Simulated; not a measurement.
# TaCuN₂, settings compared

Launch command:

```bash
dft run input.yaml --threads 1 --pin off --max-ram 2560MiB --backend cpu --events-out ev --progress --plain --runs-dir out
```

The input file (plane waves):

```yaml
crystal:
  lattice:
    - [3.169423, 0.0, 0.0]
    - [-1.419344, 6.174952, 0.0]
    - [0.0, 0.0, 17.388105]
  atoms:
    - { symbol: Ta, position: [0.865938, 0.432701, 0.127867] }
    - { symbol: Ta, position: [0.351861, 0.364017, 0.275207] }
    - { symbol: Cu, position: [0.126658, 0.98326, 0.049308] }
    - { symbol: Cu, position: [0.573762, 0.902535, 0.205713] }
    - { symbol: "N", position: [0.303242, 0.325688, 0.063893] }
    - { symbol: "N", position: [0.751114, 0.246422, 0.227098] }
    - { symbol: "N", position: [0.948685, 0.633428, 0.030256], spin: 1.0 }
    - { symbol: "N", position: [0.43654, 0.546828, 0.188812] }
kpoints:
  mp_grid: { grid: [6, 3, 1], shift: [0.0, 0.0, 0.0] }
magnetization:
  spin_polarized: true
scf:
  occupations: { method: fermi_dirac }
hamiltonian:
  pseudopotentials: { kind: paw }
  xc: r2scan
basis:
  ecutwfc: 500
output:
  forces: true
  stress: true
  eigenvalues: true
```

Origin of the cell: a slab in vacuum, so it need not be a known compound.

The smearing width isn't typed, so it takes its default of 0.1 eV.

Output of this run (shortened):

```
Pseudopotentials: kind: paw
Pseudopotential: Ta, paw, valence charge 13, recommended cutoff 500 eV (meta_gga), Ta.paw
Pseudopotential: Cu, paw, valence charge 19, recommended cutoff 500 eV (meta_gga), Cu.paw
Pseudopotential: N, paw, valence charge 5, recommended cutoff 500 eV (meta_gga), N.paw
Functional definition: r2SCAN
  exchange = r2scan_x(k0 = k0, k1 = k1, a1 = a1)
  correlation = r2scan_c
Crystal: 8 atoms, lattice volume = 340.303 Å³
Basis set: ecut = 500 eV, 8655 PW (Γ), exchange–correlation on 96×192×512 points (64 copies of the dense FFT grid, shifted against one another)
Bands: 51, of which v1, the nominal top of the filled ones, is band 42 counted from 1 (41 counted from 0)
Symmetry: 1 space group operations
[… 13 lines left out …]
Initial density: superposition of atomic densities (neutral atoms: chi_scale 0, normalization atom)
Starting moments: Σ|m| = 1 μB on 1 of 8 sites
Functional: x = r2scan, c = r2scan; τ floored in thin density (d = 2e-4 eV/Å³)
SCF iter   1: F=—  HF=-34692.948020 eV  Δρ=6.28e-2  dr2=7.57e1  dr2_τ=8.81e-1  dr2_m=8.43e-2  M=0.506 μB ∫|m|=1.018 μB
SCF iter   2: F=—  HF=-34687.288359 eV  Δρ=3.95e-2  dr2=3.12e1  dr2_τ=1.30e-1  dr2_m=4.62e-2  M=0.756 μB ∫|m|=1.133 μB  κ⁻¹=1.0e0(r=1)
SCF iter   3: F=—  HF=-34684.625617 eV  Δρ=1.98e-2  dr2=6.09e0  dr2_τ=1.11e-1  dr2_m=3.31e-2  M=0.808 μB ∫|m|=1.147 μB  κ⁻¹=4.8e-2(r=2)
SCF iter   4: F=—  HF=-34684.486208 eV  Δρ=1.61e-2  dr2=3.83e0  dr2_τ=6.56e-2  dr2_m=2.94e-2  M=0.853 μB ∫|m|=1.163 μB  κ⁻¹=9.9e-3(r=3)
SCF iter   5: F=—  HF=-34684.407591 eV  Δρ=7.54e-3  dr2=1.02e0  dr2_τ=2.07e-2  dr2_m=6.44e-3  M=1.041 μB ∫|m|=1.294 μB  κ⁻¹=2.4e-3(r=4)
[… 11 lines left out …]
SCF iter  17: F=—  HF=-34684.546543 eV  Δρ=2.98e-5  dr2=5.02e-6  dr2_τ=1.53e-7  dr2_m=1.82e-6  M=1.999 μB ∫|m|=2.404 μB  κ⁻¹=4.8e-5(r=8)
SCF iter  18: F=—  HF=-34684.546549 eV  Δρ=1.22e-5  dr2=1.12e-6  dr2_τ=2.47e-8  dr2_m=2.38e-7  M=2.000 μB ∫|m|=2.407 μB  κ⁻¹=4.0e-5(r=8)
SCF iter  19: F=—  HF=-34684.546551 eV  Δρ=5.67e-6  dr2=3.35e-7  dr2_τ=4.18e-9  dr2_m=3.25e-8  M=2.000 μB ∫|m|=2.408 μB  κ⁻¹=1.1e-4(r=8)
SCF iter  20: F=—  HF=-34684.546551 eV  Δρ=3.12e-6  dr2=1.62e-7  dr2_τ=1.24e-9  dr2_m=4.59e-9  M=2.001 μB ∫|m|=2.408 μB  κ⁻¹=6.3e-5(r=8)
SCF iter  21: F=-34684.546551 eV  HF=-34684.546551 eV  Δρ=1.80e-6  dr2=3.57e-8  dr2_τ=3.71e-10  dr2_m=1.82e-9  M=2.001 μB ∫|m|=2.409 μB
SCF 1 converged in 21 iterations: F = -34684.546551 eV  dr2 = 3.57e-8
this state was not tested for a lower state beside it, because the mixer in use, unlike msr1, does not test its closes by its own steps (another_mixer; see scf.mixing.algorithm and scf.lower_state_search)
SCF converged after 21 iterations
Magnetization: 2.0007 μB (43.0003 up, 40.9997 down)
Absolute magnetization: 2.4234 μB (∫|ρ↑−ρ↓|, with the PAW one-centre terms)
Spin contamination: 0.1718 ħ² per cell (⟨S²⟩ above its minimum at these occupations)
Per-site moments (μB) at R_I (Å): [(-0.046178, 0.818681), (0.099957, 0.746906), (0.053922, 0.878998), (0.005868, 0.889790), (0.179520, 0.829029), (0.017865, 0.746906), (0.972787, 0.866991), (-0.000253, 0.775140)]
Free energy (F): -34684.546551 eV
Harris-Foulkes:  -34684.546551 eV  (|F-HF|=5.59e-8)
Internal energy: -34684.462117 eV  (E = F + TS)
E sigma→0 (E₀):  -34684.504334 eV
Entropy (-TS):   -0.084434 eV (-10.554 meV/atom)
Fermi energy:    0.321459 eV
--- Per-component energies (eV) ---
  E_band       = -2272.667092
  E_kinetic    = 1840.643408
  E_local      = -58948.680444  (includes V_loc(G=0)·N_el)
  E_nonlocal   = 1027.959339
  E_hartree    = 28048.509458
  E_xc         = -801.124170
  E_vxc        = -1011.384037  (∫ρ·V_xc dr)
  E_paw        = -20736.908150  (= ΣΔE_a)
  E_vpaw       = -1337.319144  (= ΣTr[D̂ρ^β])
  E_aug_tail   = 0.000532  (compensation charges beyond the density's cutoff)
  E_vtau       = 59.100738  (kinetic-family band-sum trace: ∫τ·v_τ [+ j·A + Jᵃ·Aᵃ] dr)
  E_ewald      = 14887.370944
  E_core_change = -2.233035  (= ΣΔE_core)
[… 7 lines left out …]
  atom   4  Cu     0.123485    -0.146469    -0.536893
  atom   5  N      0.585210    -3.040316     1.631782
  atom   6  N      2.473285    -5.217925     1.281546
  atom   7  N      0.066547     2.749643     2.342543
  atom   8  N     -1.627704     4.890713     3.916724
  max |Σ_I F_I| component: 2.27e-4 eV/Å
--- Stress (GPa, compression-positive) ---
        3.328010      -1.860079      -1.555339
       -1.860079      -4.453690      -0.091640
       -1.555339      -0.091635      -0.110429
  P = ⅓ Tr σ = -0.4120 GPa (-4.120 kbar)
```

The same input was run again with these changes:

1. `kpoints.mp_grid.grid` [6, 3, 1] → [5, 2, 1]; `basis.ecutwfc` 500 → "250 eV"
2. `magnetization` { spin_polarized: true } → { spin_polarized: true } (starts: flip); typed moments: N7 1
3. `kpoints.mp_grid.grid` [6, 3, 1] → [5, 2, 1]
4. `hamiltonian.hubbard` default → { sites: [{ species: Ta, l: d, u_eff: 1.0 }], double_counting: fll }

```tsv
run	end	SCF iterations	P (GPa)	max force component (eV/Å)	moment (μB)	ΔE(σ→0) (meV/atom)
base	converged	21	-0.41	8.933	2.00	0
1	converged	23	-0.23	9.138	0.21	1042.76
2	converged	21	-0.41	8.933	2.00	0.00
3	converged	23	-0.35	8.990	0.21	-4.29
4	converged	27	-0.24	8.997	1.99	–
```

Energies are compared only where functional, datasets, charge and starting cell are the same.

Not properties of the system: run 1 (too coarse or loose: `kpoints.mp_grid.grid` = [5, 2, 1], `basis.ecutwfc` = "250 eV"), run 3 (too coarse or loose: `kpoints.mp_grid.grid` = [5, 2, 1]).

Caveats of the base run: no dipole correction across the slab; no spin-orbit coupling, though heavy elements are present; one start, so the magnetic state may not be the lowest; stress and pressure are means over slab and vacuum; the given cell is far from equilibrium, with atoms too close or a volume far off; the k mesh is coarse if the cell is a metal.

Run 1: the cutoff lies below the datasets' advice; the exchange-correlation potential is rough where the density is thin.
Run 3: the exchange-correlation potential is rough where the density is thin.

The base run ran for 2.5 min on 1 thread of AMD EPYC 7R43 64-Core Processor (Zen 3), with other jobs on the host, peak memory 1.3 GiB, from the program's own first density.
